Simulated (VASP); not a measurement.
# SnS (Fm-3m) in VASP: elastic constants with PBEsol

Aim: the elastic constants of SnS with PBEsol.

Program: VASP 6.6.1. These are calculated values, not measurements. Logs are shortened: lines on timing, memory, paths and dates and some standing lists are left out, and cuts for length are marked.

## 1. The crystal as given

The structure is cubic, space group Fm-3m (No. 225). Conventional cell: a = 5.727 Å, b = 5.727 Å, c = 5.727 Å, α = 90.00°, β = 90.00°, γ = 90.00°. Sn (site symmetry m-3m) has 6 S at 2.86 Å as nearest neighbours. S (site symmetry m-3m) is surrounded by 6 Sn at 2.86 Å.

Measurements of this composition are mostly on another form, of space group No. 62.

## 2. Elastic constants, PBEsol

INCAR reads:

```
PREC = Accurate
ENCUT = 600
EDIFF = 1E-8
ISMEAR = 0
SIGMA = 0.01
LREAL = False
LASPH = True
NELM = 100
ALGO = Normal
ISIF = 3
LWAVE = False
LCHARG = False
GGA = PS
NBANDS = 17
IBRION = 6
NFREE = 2
POTIM = 0.015
NSW = 1
```

KPOINTS reads:

```
Automatic mesh
0
Gamma
  8 8 8
```

POSCAR reads:

```
SnS
1.0
    0.0000000000      2.8634000000      2.8634000000
    2.8634000000      0.0000000000      2.8634000000
    2.8634000000      2.8634000000      0.0000000000
Sn S
1 1
Direct
    0.0000000000      0.0000000000      0.0000000000
    0.5000000000      0.5000000000      0.5000000000
```

Potentials or basis: VASP PAW PBE potentials, release 64 (Sn_d, S).

Started as:

```console
$ cat potpaw_PBE.64/Sn_d/POTCAR potpaw_PBE.64/S/POTCAR > POTCAR
$ mpirun -np 1 vasp_std > vasp.out
```

OUTCAR:

```text
PREC = Accurate
   ENCUT = 600
   EDIFF = 1E-8
   ISMEAR = 0
   LREAL = False
   LASPH = True
   NELM = 100
   ISIF = 3
   GGA = PS
   IBRION = 6
   NFREE = 2
   POTIM = 0.015
   NSW = 1

 ion  position               nearest neighbor table
   1  0.000  0.000  0.000-   2 2.86   2 2.86   2 2.86   2 2.86   2 2.86   2 2.86
   2  0.500  0.500  0.500-   1 2.86   1 2.86   1 2.86   1 2.86   1 2.86   1 2.86

  LATTYP: Found a face centered cubic cell.
 ALAT       =     5.7268000000

  Lattice vectors:

 A1 = (   0.0000000000,   2.8634000000,   2.8634000000)
 A2 = (   2.8634000000,   0.0000000000,   2.8634000000)
 A3 = (   2.8634000000,   2.8634000000,   0.0000000000)

Analysis of symmetry for initial positions (statically):
=====================================================================
 Subroutine PRICEL returns:
 Original cell was already a primitive cell.

 Routine SETGRP: Setting up the symmetry group for a
 face centered cubic supercell.

 Subroutine GETGRP returns: Found 48 space group operations
 (whereof 48 operations were pure point group operations)
 out of a pool of 48 trial point group operations.

The static configuration has the point symmetry O_h .

Analysis of symmetry for dynamics (positions and initial velocities):
=====================================================================
 Subroutine PRICEL returns:
 Original cell was already a primitive cell.

 Routine SETGRP: Setting up the symmetry group for a
 face centered cubic supercell.

 Subroutine GETGRP returns: Found 48 space group operations
 (whereof 48 operations were pure point group operations)
 out of a pool of 48 trial point group operations.

The dynamic configuration has the point symmetry O_h .

 Subroutine INISYM returns: Found 48 space group operations
 (whereof 48 operations are pure point group operations),
 and found     1 'primitive' translations

----------------------------------------------------------------------------------------

                                     Primitive cell

  volume of cell :      46.9544

  direct lattice vectors                    reciprocal lattice vectors
     0.000000000  2.863400000  2.863400000    -0.174617587  0.174617587  0.174617587
     2.863400000  0.000000000  2.863400000     0.174617587 -0.174617587  0.174617587
     2.863400000  2.863400000  0.000000000     0.174617587  0.174617587 -0.174617587

  length of vectors
     4.049459114  4.049459114  4.049459114     0.302446533  0.302446533  0.302446533

  position of ions in fractional coordinates (direct lattice)
     0.000000000  0.000000000  0.000000000
     0.500000000  0.500000000  0.500000000

  ion indices of the primitive-cell ions
   primitive index   ion index
                 1           1
                 2           2

----------------------------------------------------------------------------------------

 KPOINTS: Automatic mesh

Automatic generation of k-mesh.
 Grid dimensions read from file:
 generate k-points for:    8    8    8

 Generating k-lattice:

  Cartesian coordinates                     Fractional coordinates (reciprocal lattice)
    -0.021827198  0.021827198  0.021827198     0.125000000  0.000000000  0.000000000
     0.021827198 -0.021827198  0.021827198     0.000000000  0.125000000  0.000000000
     0.021827198  0.021827198 -0.021827198     0.000000000  0.000000000  0.125000000

  Length of vectors
     0.037805817  0.037805817  0.037805817

  Shift w.r.t. Gamma in fractional coordinates (k-lattice)
     0.000000000  0.000000000  0.000000000

 Subroutine IBZKPT returns following result:
 ===========================================

 Found     29 irreducible k-points:

 Following reciprocal coordinates:
            Coordinates               Weight
  0.000000  0.000000  0.000000      1.000000
  0.125000  0.000000  0.000000      8.000000
  0.250000  0.000000  0.000000      8.000000
  0.375000  0.000000  0.000000      8.000000
  0.500000  0.000000  0.000000      4.000000
  0.125000  0.125000  0.000000      6.000000
[... 49 lines left out ...]
   NUPDOWN=      -1.0000    fix difference up-down
   EMIN   =  10.00;   EMAX   =-10.00  energy-range for DOS
   EFERMI =   0.00;   METHOD = LEGACY
   ISMEAR =     0;   SIGMA  =   0.01  broadening in eV -4-tet -1-fermi 0-gaus
   EFERMI_NEDOS =   21; number of points for ismear=-14 and -15
   IALGO  =     38    algorithm
   IMIX   =      4    mixing-type and parameters
     AMIX     =   0.40;   BMIX     =  1.00
     AMIX_MAG =   1.60;   BMIX_MAG =  1.00
  volume/ion in A,a.u.               =      23.48       158.43
  Fermi-wavevector in a.u.,A,eV,Ry     =   1.231760  2.327689 20.643209  1.517233
  Thomas-Fermi vector in A             =   2.366557
   LORBIT       =      0    0 simple, 1 ext, 2 COOP (PROOUT), +10 PAW based schemes
   GGA     = PS    functional components
   LHFCALC =     F    Hartree Fock is set to
   AEXX    =    0.0000 exact exchange contribution
   IVDW    =     0    specifies the selected vdW correction
   LEPSILON=     F    determine dielectric tensor
   LRPA    =     F    only Hartree local field effects (RPA)
 finite differences with symmetry
 non-spin polarized calculation
 Gauss-broadening in eV      SIGMA  =   0.01
  energy-cutoff  :      600.00
  volume of cell :       46.95
 maximum number of plane-waves:      1588
   NGX = 17   NGY = 17   NGZ = 17

--------------------------------------- Ionic step        1  -------------------------------------------

 number of electron      20.0000007 magnetization

 Free energy of the ion-electron system (eV)
  ---------------------------------------------------
  ext. energy  EPLUGINS =         0.00000000
  ---------------------------------------------------
  free energy    TOTEN  =        -9.51939699 eV

  energy without entropy =       -9.51939699  energy(sigma->0) =       -9.51939699

------------------------ aborting loop because EDIFF is reached ----------------------------------------

  FORCE on cell =-STRESS in cart. coord.  units (eV):
  Direction    XX          YY          ZZ          XY          YZ          ZX
  --------------------------------------------------------------------------------------
  -------------------------------------------------------------------------------------
  Total        0.1351452      0.1351452      0.1351452     -0.0000000      0.0000000      0.0000000
  in kB        4.6114237      4.6114237      4.6114237     -0.0000000      0.0000000      0.0000000
  external PRESSURE =       4.6114237 kB  Pullay stress =       0.0000000 kB
[... 89 lines left out ...]
  FREE ENERGIE OF THE ION-ELECTRON SYSTEM (eV)
  ---------------------------------------------------
  free  energy   TOTEN  =        -9.5117654748 eV

  energy  without entropy=       -9.5117654748  energy(sigma->0) =       -9.51176547

[... ionic steps 4 to 14 ...]

--------------------------------------- Ionic step       15  -------------------------------------------

 number of electron      20.0000004 magnetization

------------------------ aborting loop because EDIFF is reached ----------------------------------------
[... 67 lines left out ...]
--------------------------------------- Ionic step       17  -------------------------------------------

 number of electron      20.0000007 magnetization

 Free energy of the ion-electron system (eV)
  ---------------------------------------------------
  ext. energy  EPLUGINS =         0.00000000
  ---------------------------------------------------
  free energy    TOTEN  =        -9.51935343 eV

  energy without entropy =       -9.51935343  energy(sigma->0) =       -9.51935343

 E-fermi :   6.9846     XC(G=0): -10.1893

 val. band max:        6.8382197996   @ k =   0.5000   0.0000   0.0000
 cond. band min:       7.5429193629   @ k =  -0.3750   0.1250   0.0000
 fundamental gap:      0.7046995634
 Fermi energy:         6.9845613494

 k-point     1 :       0.0000    0.0000    0.0000
  band No.  band energies     occupation
      1     -14.5671      2.00000
      2     -14.5670      2.00000
      3     -14.5670      2.00000
      4     -14.5619      2.00000
      5     -14.5618      2.00000
      6      -7.3547      2.00000
[... 457 lines left out ...]
      4     -14.5509      2.00000
      5     -14.5413      2.00000
      6      -5.9281      2.00000
[... 9 lines left out ...]
     16      17.8586      0.00000
     17      18.1041      0.00000

 [... further k-points ...]

------------------------ aborting loop because EDIFF is reached ----------------------------------------

  FORCE on cell =-STRESS in cart. coord.  units (eV):
  Direction    XX          YY          ZZ          XY          YZ          ZX
  --------------------------------------------------------------------------------------
  -------------------------------------------------------------------------------------
  Total        0.1377342      0.1357846      0.1357846     -0.0000000      0.0000000      0.0000000
  in kB        4.6997660      4.6332413      4.6332413     -0.0000000      0.0000000      0.0000000
  external PRESSURE =       4.6554162 kB  Pullay stress =       0.0000000 kB
[... 17 lines left out ...]
  FREE ENERGIE OF THE ION-ELECTRON SYSTEM (eV)
  ---------------------------------------------------
  free  energy   TOTEN  =        -9.5193534308 eV

  energy  without entropy=       -9.5193534308  energy(sigma->0) =       -9.51935343

 INTERNAL STRAIN TENSORS FROM STRAINED CELLS
 ============================================

 INTERNAL STRAIN TENSOR FOR ION    1 for displacements in x,y,z  (eV/Angst):
          X           Y           Z          XY          YZ          ZX
  --------------------------------------------------------------------------------
  x     0.00000    -0.00000     0.00000    -0.00000     0.00000     0.00000
  y     0.00000    -0.00000    -0.00000     0.00000    -0.00000     0.00000
  z    -0.00000    -0.00000     0.00000     0.00000     0.00000    -0.00000

 INTERNAL STRAIN TENSORS FROM DISPLACED ATOMS
 ============================================

 INTERNAL STRAIN TENSOR FOR ION    1 for displacements in x,y,z  (eV/Angst):
          X           Y           Z          XY          YZ          ZX
  --------------------------------------------------------------------------------
  x     0.00000     0.00000     0.00000     0.00000     0.00000     0.00000
  y     0.00000     0.00000     0.00000     0.00000     0.00000     0.00000
  z     0.00000     0.00000     0.00000     0.00000     0.00000     0.00000

 INTERNAL STRAIN TENSOR FOR ION    2 for displacements in x,y,z  (eV/Angst):
          X           Y           Z          XY          YZ          ZX
  --------------------------------------------------------------------------------
  x     0.00000     0.00000     0.00000     0.00000     0.00000     0.00000
  y     0.00000     0.00000     0.00000     0.00000     0.00000     0.00000
  z     0.00000     0.00000     0.00000     0.00000     0.00000     0.00000

 Eigenvectors and eigenvalues of the dynamical matrix
 ----------------------------------------------------

   1 f  =    1.933194 THz    12.146613 2PiTHz   64.484397 cm-1     7.995043 meV
             X         Y         Z           dx          dy          dz
      0.000000  0.000000  0.000000    -0.464833   -0.000000    0.000000
      2.863400  2.863400  2.863400     0.885398   -0.000000    0.000000
[... 21 lines left out ...]
   6 f/i=    0.008001 THz     0.050272 2PiTHz    0.266887 cm-1     0.033090 meV
             X         Y         Z           dx          dy          dz
      0.000000  0.000000  0.000000     0.842417   -0.272305    0.010654
      2.863400  2.863400  2.863400     0.442268   -0.142960    0.005593

--------------------------------------------------------------------------------------------------------

 ELASTIC MODULI CONTR FROM IONIC RELAXATION (kBar)
 Direction    XX          YY          ZZ          XY          YZ          ZX
 --------------------------------------------------------------------------------
 XX           0.0000      0.0000      0.0000      0.0000      0.0000      0.0000
 YY           0.0000      0.0000      0.0000      0.0000      0.0000      0.0000
 ZZ           0.0000      0.0000      0.0000      0.0000      0.0000      0.0000
 XY           0.0000      0.0000      0.0000      0.0000      0.0000      0.0000
 YZ           0.0000      0.0000      0.0000      0.0000      0.0000      0.0000
 ZX           0.0000      0.0000      0.0000      0.0000      0.0000      0.0000
 --------------------------------------------------------------------------------

 TOTAL ELASTIC MODULI (kBar)
 Direction    XX          YY          ZZ          XY          YZ          ZX
 --------------------------------------------------------------------------------
 XX        1601.1636    147.0682    147.0682      0.0000      0.0000      0.0000
 YY         147.0682   1601.1636    147.0682     -0.0000      0.0000      0.0000
 ZZ         147.0682    147.0682   1601.1636      0.0000      0.0000      0.0000
 XY           0.0000     -0.0000      0.0000    196.6678      0.0000      0.0000
 YZ           0.0000      0.0000      0.0000      0.0000    196.6678      0.0000
 ZX           0.0000      0.0000      0.0000      0.0000      0.0000    196.6678
 --------------------------------------------------------------------------------
```

It took 8.2 min on 1 thread of AMD EPYC 9R45 (Zen 5), shared host; peak memory 0.34 GiB.

What came out:

```
Elastic constants C11, C12, C44                         : 161, 15, 20 GPa
Voigt bulk modulus                                      : 64 GPa
Highest phonon frequency at Γ, LO-TO splitting left out : 64 cm⁻¹
```

Phonon frequencies in cm⁻¹ (negative: imaginary):
```
              q point     frequencies
(0.000, 0.000, 0.000)  0 0 0 64 64 64
```

Elastic tensor in Voigt notation (GPa, in the Cartesian axes of the cell as first typed):
```
161  15  15   0   0   0
 15 161  15   0   0   0
 15  15 161   0   0   0
  0   0   0  20   0   0
  0   0   0   0  20   0
  0   0   0   0   0  20
```

Clamped-ion elastic tensor (GPa):
```
161  15  15   0   0   0
 15 161  15   0   0   0
 15  15 161   0   0   0
  0   0   0  20   0   0
  0   0   0   0  20   0
  0   0   0   0   0  20
```

Pressure term: the cell is under a pressure of 0.46 GPa, the mean of the first three numbers on OUTCAR's first "in kB" line. With IBRION = 6, VASP's tables follow a convention in which the nine constants of the upper-left block (C11, C12, …, C33) lack the cell's pressure, while stability, moduli and sound speeds follow from the slopes of stress against strain, which include it. So 0.46 GPa was added to those nine, and the others, such as C44, are unchanged. That makes C11 161 GPa in place of 160, and the Voigt bulk modulus 64 GPa in place of 63. The table in the OUTCAR excerpt is as VASP printed it.

Caveat: the PAW data sets were made with another functional, which shifts forces and pressure a little.
